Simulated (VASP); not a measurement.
Runs of VASP 6.6.1 on TcS2. It takes space group C2/m (No. 12, monoclinic). The conventional cell has a = 6.283 Å, b = 3.852 Å, c = 4.430 Å, α = 90.00°, β = 90.04°, γ = 90.00°. Tc (site symmetry 2/m) is surrounded by 6 S at 2.34 to 2.60 Å. S (site symmetry m) has 3 Tc at 2.34 to 2.60 Å as nearest neighbours. The cell comes from a database or a generator and needn't be the stable form of this composition.

| level | spin | U | fixed moment (μB) | gap on the mesh (eV) | pressure (GPa) | moment (μB) | largest force (eV/Å) |
| --- | --- | --- | --- | --- | --- | --- | --- |
| PBEsol | collinear, ferromagnetic start | - | - | none | -10.0 | 1.88 | 1.38 |
| PBEsol | collinear, ferromagnetic start | - | 4 | - | (a) | 4.00 | 1.17 |
| PBEsol | collinear, random start | - | - | none | -10.0 | 1.88 | 1.38 |
| PBEsol+U | collinear, ferromagnetic start | Tc d U = 8 eV | - | none | 7.4 | 3.01 | 1.28 |
| PBEsol+U | collinear, random start | Tc d U = 8 eV | - | none | 7.4 | 3.01 | 1.28 |

Alike in all rows: task single point; potentials or basis VASP PAW PBE potentials, release 64 (Tc_pv, S); cell as given; k mesh 6 × 6 × 4; cutoff (eV) 520; smearing gaussian 0.05 eV.

Problem. Estimate the missing entries.

Solution. (a) 0.9.

Caveats: the PAW data sets were made with another functional, which shifts forces and pressure a little; the moment is held away from its start (some runs); the total moment is fixed, so each spin has its own Fermi level (some runs).

A k mesh can miss the band edges, and the runs leave out spin-orbit coupling on Tc.

A gap of «none» marks a metal or a gap under the smearing width.

Runs at the PBE level aren't shown here.

Wall time of the runs with 3 atoms in the input: PBEsol+U single point (2 runs), 65 to 86 s each; PBEsol single point (3 runs), 63 s to 2.2 min each. They ran on one MPI rank of Intel Xeon 6975P-C (Granite Rapids). Launch command: `mpirun -np 1 vasp_std > vasp.out`. Each time covers all that its run computed. The hosts were shared with other jobs.
